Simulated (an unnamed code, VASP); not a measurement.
# Cross-check of Al26N27 (V_Al) between VASP and the unnamed code

One calculation is typed for both programs; each brings its own data sets. How far apart do they land? The cell is taken from a series of runs on this material, whose earlier steps may have relaxed, scaled, displaced or heated it; both programs get it as it stands.

Method: plane waves, with VASP 6.6.1 beside it; r2SCAN, in the unnamed code.

## Step 1: Starting point

The cell holds 53 atoms: 26 Al and 27 N. Cell: a = 9.547 Å, b = 9.547 Å, c = 9.547 Å, α = 60.0°, β = 60.0°, γ = 60.0°. It derives from AlN (AlN (F-43m)). Nearest the centre at fractional (0.333, 0.667, 0.667): N35 at 2.22 Å, N44 at 2.24 Å, N43 at 2.25 Å, N41 at 2.26 Å, Al12 at 3.17 Å, Al16 at 3.17 Å, Al3 at 3.17 Å, Al7 at 3.17 Å.

Structure file:

```cif
data_structure
_symmetry_space_group_name_H-M 'P 1'
_symmetry_Int_Tables_number 1
_cell_length_a 9.5471
_cell_length_b 9.5471
_cell_length_c 9.5471
_cell_angle_alpha 60.000
_cell_angle_beta 60.000
_cell_angle_gamma 60.000
_cell_volume 615.32
loop_
_atom_site_label
_atom_site_type_symbol
_atom_site_fract_x
_atom_site_fract_y
_atom_site_fract_z
_atom_site_occupancy
Al1 Al 0.00070 0.99964 0.99961 1
Al2 Al 0.00107 0.99938 0.33392 1
Al3 Al 0.00157 0.99965 0.66692 1
Al4 Al 0.00104 0.33381 0.99943 1
Al5 Al 0.00055 0.33333 0.33340 1
Al6 Al 0.99974 0.33397 0.66706 1
Al7 Al 0.00152 0.66684 0.99982 1
Al8 Al 0.99989 0.66714 0.33391 1
Al9 Al 0.99993 0.66753 0.66764 1
Al10 Al 0.33509 0.99893 0.99925 1
Al11 Al 0.33408 0.99946 0.33335 1
Al12 Al 0.33401 0.99801 0.66783 1
Al13 Al 0.33404 0.33296 0.99964 1
Al14 Al 0.33365 0.33330 0.33308 1
Al15 Al 0.33396 0.33206 0.66669 1
Al16 Al 0.33417 0.66820 0.99781 1
Al17 Al 0.33418 0.66681 0.33228 1
Al18 Al 0.66719 0.99938 0.99961 1
Al19 Al 0.66623 0.99946 0.33394 1
Al20 Al 0.66694 0.99868 0.66783 1
Al21 Al 0.66619 0.33396 0.99940 1
Al22 Al 0.66650 0.33369 0.33378 1
Al23 Al 0.66714 0.33299 0.66677 1
Al24 Al 0.66686 0.66771 0.99892 1
Al25 Al 0.66712 0.66674 0.33334 1
Al26 Al 0.66392 0.66881 0.66860 1
N27 N 0.08409 0.08355 0.08362 1
N28 N 0.08416 0.08407 0.41681 1
N29 N 0.08315 0.08515 0.75009 1
N30 N 0.08415 0.41670 0.08411 1
N31 N 0.08367 0.41714 0.41707 1
N32 N 0.08387 0.41690 0.75001 1
N33 N 0.08323 0.75016 0.08508 1
N34 N 0.08399 0.74998 0.41705 1
N35 N 0.04858 0.76269 0.76286 1
N36 N 0.41756 0.08308 0.08345 1
N37 N 0.41671 0.08419 0.41656 1
N38 N 0.41739 0.08311 0.74996 1
N39 N 0.41667 0.41674 0.08387 1
N40 N 0.41697 0.41646 0.41650 1
N41 N 0.43026 0.37632 0.76275 1
N42 N 0.41731 0.74975 0.08352 1
N43 N 0.43023 0.76257 0.37759 1
N44 N 0.42769 0.76370 0.76310 1
N45 N 0.75038 0.08364 0.08360 1
N46 N 0.75071 0.08349 0.41683 1
N47 N 0.75147 0.08290 0.75006 1
N48 N 0.75068 0.41673 0.08354 1
N49 N 0.75121 0.41670 0.41681 1
N50 N 0.75046 0.41716 0.75002 1
N51 N 0.75140 0.74989 0.08322 1
N52 N 0.75071 0.75010 0.41707 1
N53 N 0.75179 0.74958 0.74971 1
```

## Step 2: unnamed code: single point, r2SCAN

The unnamed code runs on its PAW soft_1 files.

A single point takes one fixed geometry, so differences don't come from the geometry; what else differs is listed under the comparison.

The input, input.yaml:

```yaml
crystal:
  checkpoint: "../qm1.relax_smeared.run"
  host: checkpoint
basis:
  ecutwfc: 500
  xc_grid: 2
hamiltonian:
  xc: r2scan
  pseudopotentials: { kind: paw, paw: { folder: soft_1 } }
kpoints:
  mp_grid: { grid: [2, 2, 2], shift: [0.5, 0.5, 0.5] }
scf:
  occupations: { method: fermi_dirac, width: 0.01 }
  max_iter: 100
output:
  forces: true
  eigenvalues: true
  charged_corrections: { defect_position: [0.333333, 0.666667, 0.666667] }
checkpoint:
  read: "../qm1.relax_smeared.run"
  write: "../qm1.point_neutral.run"
  compress: false
  write_wavefunctions: false
  write_every: 100000
magnetization:
  spin_polarized: true
  initial_magnetization: 1
  spin_locking: { lock_magnetization: hard }
```

Command:

```bash
dft run input.yaml --threads 8 --pin off --max-ram 15073MiB --backend cpu --events-out ev --progress --plain --runs-dir out
```

Numbers of over 12 decimals in the logs are rounded to 6 here.

Log:

```text
Warning: This run holds its total moment fixed (magnetization.spin_locking.lock_magnetization: hard) and mixes its density by anderson or broyden (scf.mixing.algorithm, typed or taken by auto). Slabs with a fixed moment have converged under broyden above another state at the same moment, at the default mixing steps and at smaller ones, and under scf.lower_state_search: standard, light or off a state that such a mixer [...]
checkpoint.read: neither the saved density nor the saved orbitals are used: the state is of another total charge, and does not settle where this run's electrons and spins go. The run starts from its atoms. Which states do: the manual's quickstart, A charge series.
crystal.checkpoint: the structure is that of <dir>, a `relax` run, at its step 7: its result, under r2scan at a charge of -1 e; 53 atoms read, 0 with a starting moment; this deck's charge is 0 e; no density is read with it (checkpoint.read); crystal.structure_sha256 for this input is
Engine: dft, x86_64-unknown-linux-gnu
Pseudopotentials: kind: paw
Pseudopotential: Al, paw, valence charge 3, recommended cutoff 500 eV (meta_gga), soft_1/Al.paw
Pseudopotential: N, paw, valence charge 5, recommended cutoff 500 eV (meta_gga), soft_1/N.paw
Functional definition: r2SCAN
  parameter k0 = 0.174
  parameter k1 = 0.065
  parameter a1 = 4.9479
  exchange = r2scan_x(k0 = k0, k1 = k1, a1 = a1)
  correlation = r2scan_c
Crystal: 53 atoms, lattice volume = 615.317 Å³
Basis set: ecut = 500 eV, 15593 PW (Γ), exchange–correlation on 144×144×144 points (8 copies of the dense FFT grid, shifted against one another)
Bands: 160, of which v1, the nominal top of the filled ones, is band 107 counted from 1 (106 counted from 0)
Symmetry: 1 space group operations
Space group: P1 (ITA 1), of the structure as read, at distance tolerance 8.5e-5 Å
Magnetic group: BNS 1.1 (UNI 1), of the structure as read, at distance tolerance 8.5e-5 Å
k-points: 4 of 8 (time reversal used)
Non-local potential: Al, projectors of the file, l = 0: 2, l = 1: 2, l = 2: 1
Non-local potential: N, projectors of the file, l = 0: 2, l = 1: 2, l = 2: 1
PAW form: soft (Blöchl's): semilocal exchange-correlation on the pseudo side does not see the compensation charge
PAW frozen core: Al, regenerated for the run's functional (the file was generated under x = pbe(κ = 0.804, μ = 0.219515), c = pbe(β = 0.066725))
PAW frozen core: N, regenerated for the run's functional (the file was generated under x = pbe(κ = 0.804, μ = 0.219515), c = pbe(β = 0.066725))
PAW one-centre angular grid: Al, 302 points (default); XC on 160 Gauss nodes
PAW one-centre angular grid: N, 302 points (default); XC on 160 Gauss nodes
Initial density: superposition of atomic densities (chi_scale 0.1, normalization cell, long waves kept (reshape's long-wave potential 0.07 eV rms))
Starting moments: Σ|m| = 1 μB on 53 of 53 sites
Initial wavefunctions: pseudopotential atomic-orbital guess
Functional: x = r2scan, c = r2scan; τ floored in thin density (d = 2e-4 eV/Å³)
SCF iter   1: F=—  HF=-24538.056321 eV  |F-HF|=—  |Δ(HF+E_count)|=         —  Δρ=5.97e-2 (↑5.96e-2 ↓5.97e-2)  dr2=1.12e2  dr2_τ=2.97e0  dr2_m=1.50e-1  M=1.000 μB ∫|m|=1.012 μB  β_m=1.20  ethr=3.10e-3  ⟨swp⟩=6.0  Hψ=5463  notcnv=0  defer=172
preconditioner: auto → Resta (q_TF=auto, 2.286 Å⁻¹)  ε∞=3.3  [insulator: Δε(μ)=0.114 eV  Ē_g=14.337 eV  σ=0.010 eV  W_gap=0.65  n_scr=136 (ndim 8)  ℏωp=21.8 eV  f_vac=0.000  D(μ)=18.47/eV (n_scr^D=136)  ε∞_Penn≈3.3]
spin=Collinear: Resta preconditioning applied to the charge; magnetization (m = ρ↑ − ρ↓) channel mixes plain (no charge-response kernel on spin).
SCF iter   2: F=—  HF=-24516.907271 eV  |F-HF|=—  |Δ(HF+E_count)|=    2.11e1  Δρ=3.45e-2 (↑3.45e-2 ↓3.22e-2)  dr2=3.59e1  dr2_τ=3.63e-1  dr2_m=5.71e-2  M=1.000 μB ∫|m|=1.155 μB  β_m=1.20  ethr=3.10e-3  ⟨swp⟩=3.0  Hψ=2401  notcnv=0  defer=384  κ⁻¹=1.0e0(r=1)
preconditioner: auto → Kerker (q_TF=auto, 2.286 Å⁻¹)  [metal: Δε(μ)=0.013 eV  Ē_g=13.733 eV  σ=0.010 eV  W_gap=0.28  n_scr=136 (ndim 8)  ℏωp=21.8 eV  f_vac=0.000  D(μ)=16.40/eV (n_scr^D=112)]
spin=Collinear: Kerker preconditioning applied to the charge; magnetization (m = ρ↑ − ρ↓) channel mixes plain (no charge-response kernel on spin).
[...]
atom   3  Al     0.03504553    -0.12292447     0.03569374
  atom   4  N     -0.12799110     0.12797011    -0.12829304
  atom   5  Al     0.44947112    -0.40606396     0.58230302
  atom   6  N     -0.21886785     0.08856440    -0.11214475
  atom   7  Al     0.04622160     0.03704486    -0.17666179
  atom   8  N     -0.19584966    -0.13574047     0.19918785
  atom   9  Al     0.09644473     0.14024993     0.09498357
  atom  10  N     -0.02961822    -0.03090135    -0.03080715
  atom  11  Al    -0.08800709    -0.04485897     0.08574218
  atom  12  N      0.08137229     0.10713174     0.21624133
  atom  13  Al     0.51703405     0.54294982    -0.40356011
  atom  14  N     -0.24298165    -0.10469902     0.09248163
  atom  15  Al    -0.03442925     0.07735204    -0.03818173
  atom  16  N      0.06311663     0.16439717     0.04369993
  atom  17  Al    -0.61794679    -0.31173918    -0.24391337
  atom  18  N     -0.20560958    -0.04796587    -0.06458622
  atom  19  Al     0.19360913    -0.06707983    -0.11232056
  atom  20  N     -0.16530803    -0.19091248     0.10758081
  atom  21  Al     0.60853835    -0.37760141     0.45610336
  atom  22  N     -0.10305602     0.07508078    -0.20397683
  atom  23  Al     0.37918187    -0.57327633     0.41054021
  atom  24  N      0.18671875     0.12634752     0.19575512
  atom  25  Al     0.93092653     0.71875788    -0.63612802
  atom  26  N     -0.16475392    -0.27113461     0.08952338
[...]
atom  46  Al    -0.63433932     0.71435062     0.92576456
  atom  47  N      0.09060432    -0.26916168    -0.16165561
  atom  48  Al    -0.01937931     0.24008343    -0.07546971
  atom  49  N     -0.04347346    -0.16302768    -0.06599608
  atom  50  Al    -0.37442556     0.56547158     0.51815125
  atom  51  N      0.08145243    -0.09352811    -0.22639714
  atom  52  Al    -0.61466438     0.25770584     0.32194579
  atom  53  N      0.21899860     0.01820645     0.00428589
  max |Σ_I F_I| component: 8.80e-3 eV/Å
--- Band table (eV; the first three rows and the last of 8) ---
  k-point 0 ↑: bands = [... 103 lower, 5.2597, 5.3756, 5.4045, 5.4356, 6.8280, 10.1410, 10.5346, 10.6358, ... 49 higher]
  k-point 1 ↑: bands = [... 103 lower, 5.1855, 5.2320, 5.3428, 5.5005, 6.7719, 9.9563, 10.7595, 10.8833, ... 49 higher]
  k-point 2 ↑: bands = [... 103 lower, 5.2242, 5.2331, 5.4068, 5.4226, 6.6559, 9.9602, 10.7785, 10.8854, ... 49 higher]
  k-point 3 ↓: bands = [... 103 lower, 5.2546, 5.3700, 6.1640, 6.6621, 6.9832, 9.9641, 10.7917, 10.8781, ... 49 higher]
```

The job ended after 32 s (8 threads of Intel Xeon 6975P-C (Granite Rapids), shared host; peak memory 4.8 GiB).

## Step 3: VASP: single point, r2SCAN

The same cell, functional, mesh and smearing now go to VASP, with its own data sets.

Lines of VASP's logs that name or quote its potential files are left out.

The input, INCAR:

```
SYSTEM = Al26N27
PREC = Accurate
ENCUT = 580
EDIFF = 1E-06
NELM = 200
ISMEAR = -1
SIGMA = 0.01
LREAL = Auto
ALGO = Normal
METAGGA = R2SCAN
LASPH = .TRUE.
NBANDS = 144
ISPIN = 2
MAGMOM = 0 0 -0 -0 -0 -0 -0 -0 -0 -0 -0 -0 0 -0 0 -0 -0 -0 0 -0 -0 -0 0 -0 -0 -0 0 0 -0 -0 -0 -0 0 0 0.44 -0.02 -0 -0.03 -0 -0 -0.55 0.07 0.45 0.3 -0 0 -0.02 -0 -0 -0 0.07 0 0.06
LORBIT = 11
LWAVE = .FALSE.
LCHARG = .FALSE.
ISIF = 2
ISYM = 0
NUPDOWN = 1
GGA_COMPAT = .FALSE.
LMIXTAU = .TRUE.
KPAR = 4
```

The input, POSCAR:

```
Al26N27
1.0
    0.0000000000      6.7508155590      6.7508155590
    6.7508155590      0.0000000000      6.7508155590
    6.7508155590      6.7508155590      0.0000000000
Al N
26 27
Direct
    0.0007047273      0.9996362920      0.9996144839
    0.0010686129      0.9993781002      0.3339246718
    0.0015668726      0.9996451266      0.6669219334
    0.0010367609      0.3338068767      0.9994344657
    0.0005469933      0.3333338768      0.3334019066
    0.9997356393      0.3339673685      0.6670575692
    0.0015198884      0.6668374831      0.9998238340
    0.9998936491      0.6671423260      0.3339139943
    0.9999270456      0.6675307511      0.6676364762
    0.3350935858      0.9989278210      0.9992489251
    0.3340835633      0.9994553180      0.3333546547
    0.3340135537      0.9980114744      0.6678314830
    0.3340382020      0.3329632608      0.9996359504
    0.3336458682      0.3333013593      0.3330794151
    0.3339646755      0.3320639908      0.6666912510
    0.3341727963      0.6681991464      0.9978128811
    0.3341789619      0.6668059676      0.3322826375
    0.6671888695      0.9993754400      0.9996055144
    0.6662268215      0.9994608487      0.3339423537
    0.6669390418      0.9986830687      0.6678259152
    0.6661864790      0.3339582158      0.9993966627
    0.6665039720      0.3336947095      0.3337762760
    0.6671400543      0.3329944492      0.6667664129
    0.6668550223      0.6677125978      0.9989215861
    0.6671197762      0.6667355304      0.3333436610
    0.6639154886      0.6688090016      0.6686040013
    0.0840882153      0.0835493296      0.0836171926
    0.0841621920      0.0840669511      0.4168119519
    0.0831456009      0.0851507949      0.7500931549
    0.0841453842      0.4167029391      0.0841078279
    0.0836651796      0.4171426382      0.4170724658
    0.0838747948      0.4169043166      0.7500053696
    0.0832302888      0.7501561730      0.0850778857
    0.0839877573      0.7499782937      0.4170484541
    0.0485781015      0.7626921076      0.7628564644
    0.4175576847      0.0830779126      0.0834545995
    0.4167074995      0.0841852804      0.4165608764
    0.4173885473      0.0831104692      0.7499646551
    0.4166723894      0.4167376210      0.0838670015
    0.4169729077      0.4164602637      0.4165008807
    0.4302631923      0.3763221893      0.7627535165
    0.4173121878      0.7497512771      0.0835234610
    0.4302310386      0.7625729098      0.3775866836
    0.4276874066      0.7637032409      0.7630985241
    0.7503826545      0.0836368677      0.0836013119
    0.7507099512      0.0834941966      0.4168342587
    0.7514747903      0.0828964605      0.7500565268
    0.7506761253      0.4167347447      0.0835432310
    0.7512133925      0.4166992061      0.4168082947
    0.7504621116      0.4171613910      0.7500156264
    0.7513971020      0.7498946119      0.0832223755
    0.7507099291      0.7501028499      0.4170735234
    0.7517850613      0.7495827778      0.7497115322
```

The input, KPOINTS:

```
Points of the shifted mesh
8
Reciprocal
 0.2500000000  0.2500000000  0.2500000000 1
 0.2500000000  0.2500000000  0.7500000000 1
 0.2500000000  0.7500000000  0.2500000000 1
 0.2500000000  0.7500000000  0.7500000000 1
 0.7500000000  0.2500000000  0.2500000000 1
 0.7500000000  0.2500000000  0.7500000000 1
 0.7500000000  0.7500000000  0.2500000000 1
 0.7500000000  0.7500000000  0.7500000000 1
```

Potentials, in the order of the species: Al and N (PBE family, release 64).

Command:

```bash
mpirun -np 8 vasp_std
```

Log:

```text
[banner, memory and clock lines left out]
running    8 mpi-ranks, on    1 nodes
[...]
|                                                                             |
|           W    W    AA    RRRRR   N    N  II  N    N   GGGG   !!!           |
|           W    W   A  A   R    R  NN   N  II  NN   N  G    G  !!!           |
|           W    W  A    A  R    R  N N  N  II  N N  N  G       !!!           |
|           W WW W  AAAAAA  RRRRR   N  N N  II  N  N N  G  GGG   !            |
|           WW  WW  A    A  R   R   N   NN  II  N   NN  G    G                |
|           W    W  A    A  R    R  N    N  II  N    N   GGGG   !!!           |
|                                                                             |
|     For optimal performance we recommend to set                             |
|       NCORE = 2 up to number-of-cores-per-socket                            |
|     NCORE specifies how many cores store one orbital (NPAR=cpu/NCORE).      |
|     This setting can greatly improve the performance of VASP for DFT.       |
[...]
|                                                                             |
|     You enforced a specific xc type in the INCAR file but a different       |
|     [... a line on the potential file left out ...]
|     I HOPE YOU KNOW WHAT YOU ARE DOING!                                     |
|                                                                             |

 LDA part: xc-table for (None), standard interpolation
 POSCAR, INCAR and KPOINTS ok, starting setup
[...]
entering main loop
       N       E                     dE             d eps       ncg     rms          rms(c)
DAV:   1     0.850825286430E+03    0.85083E+03   -0.10676E+05  4608   0.149E+03
DAV:   2    -0.494840830372E+03   -0.13457E+04   -0.12906E+04  5808   0.291E+02
DAV:   3    -0.607985448534E+03   -0.11314E+03   -0.11171E+03  5472   0.902E+01
DAV:   4    -0.610078071266E+03   -0.20926E+01   -0.20855E+01  5456   0.130E+01
[...]
DAV:  19    -0.499213946883E+03   -0.16573E-03   -0.94811E-05  4936   0.383E-02    0.141E-02
DAV:  20    -0.499213969148E+03   -0.22265E-04   -0.28126E-05  5264   0.185E-02    0.806E-03
DAV:  21    -0.499213968231E+03    0.91742E-06   -0.44418E-06  4776   0.844E-03
   1 F= -.49921397E+03 E0= -.49921397E+03  d E =-.126162E-10  mag=     1.0000
```

OUTCAR, selected parts (step 3):

```text
  FREE ENERGIE OF THE ION-ELECTRON SYSTEM (eV)
  ---------------------------------------------------
  free  energy   TOTEN  =      -499.2139682309 eV

  energy  without entropy=     -499.2139682309  energy(sigma->0) =     -499.21396823

 magnetization (x)
# of ion       s       p       d       tot
------------------------------------------
    1       -0.000   0.000   0.000   0.000
    2       -0.000   0.000   0.000  -0.000
    3       -0.003  -0.006   0.000  -0.009
    4        0.000  -0.000   0.000  -0.000
    5       -0.000  -0.000   0.000  -0.000
    6       -0.000  -0.000   0.000  -0.000
    7       -0.003  -0.003   0.000  -0.006
    8       -0.000  -0.000   0.000  -0.000
    9       -0.003  -0.004   0.000  -0.007
   10       -0.000  -0.000   0.000  -0.000
   11       -0.003  -0.006   0.000  -0.009
   12       -0.002  -0.005   0.000  -0.007
   13        0.004   0.007   0.000   0.010
[...]
--------------------------------------------------
tot          0.018   0.698   0.000   0.716
```

The run ends at a pressure of -13.65 GPa, with forces up to 1.3 eV/Å.

## Step 4: Differences

Known differences besides the potentials themselves: VASP starts from the moments at which the unnamed code ended; VASP keeps PBE cores, the unnamed code makes them for the functional; the cutoff is 500 eV in the unnamed code and 580 eV in VASP (PREC = Accurate, projectors in real space); site moments are counted in spheres of each program's own size. Total energies have different zeros and are not compared.

Compared:

| quantity | unnamed code | VASP | difference |
| --- | --- | --- | --- |
| total moment, fixed by the input (μB) | 1.00 | 1.00 | 0.00 |
| moment on N41 (μB) | -0.55 | -0.53 | -0.02 |
| moment on N43 (μB) | 0.45 | 0.44 | +0.01 |
| moment on N35 (μB) | 0.44 | 0.43 | +0.01 |
| moment on N44 (μB) | 0.30 | 0.29 | +0.01 |
| moment on N42 (μB) | 0.07 | 0.06 | +0.01 |
| moment on N51 (μB) | 0.07 | 0.06 | +0.01 |
| moment on N53 (μB) | 0.06 | 0.06 | 0.00 |

Forces on 8 of the 53 atoms, those with the largest forces and the largest differences (eV/Å; atoms numbered as in POSCAR):

| atom | unnamed code x, y, z | VASP x, y, z |
| --- | --- | --- |
| Al3 | 0.449, -0.406, 0.582 | 0.474, -0.414, 0.593 |
| Al7 | 0.517, 0.543, -0.404 | 0.541, 0.554, -0.412 |
| Al11 | 0.609, -0.378, 0.456 | 0.618, -0.387, 0.476 |
| Al13 | 0.931, 0.719, -0.636 | 0.932, 0.734, -0.641 |
| Al15 | -0.628, -0.938, -0.624 | -0.639, -0.932, -0.640 |
| Al17 | -0.321, -0.385, -0.613 | -0.340, -0.405, -0.614 |
| Al23 | -0.634, 0.714, 0.926 | -0.638, 0.732, 0.926 |
| Al25 | -0.374, 0.565, 0.518 | -0.382, 0.576, 0.541 |

The forces differ by 7.5 meV/Å r.m.s., which is 2.6 % of the r.m.s. force of 0.291 eV/Å (both taken over all components).

## Step 5: What came out

```
r.m.s. force difference (single point, r2SCAN) : 2.6 % of the r.m.s. force
```

**Reading.** The r.m.s. force difference is 2.6 % of the r.m.s. force (single point, r2SCAN), within the 3 % picked in this series as the mark of a large difference. Such differences can come from data sets, numerical settings and the points named under the comparisons, not from the functional's error against experiment.

[Lines on the potential files, build, host, timing and source positions are cut from VASP's logs without a mark.]

[Logs are printed without paths, hosts, clocks, repeated set-up lines and the standing remarks that a program may print on its own settings, such as how far it seeks lower states.]

[Hosts, paths, dates, database ids (printed as entryN), source tags and the programs' standing remarks are cut or masked in the printed files.]

[VASP runs that did not converge can be left out without a line of their own.]
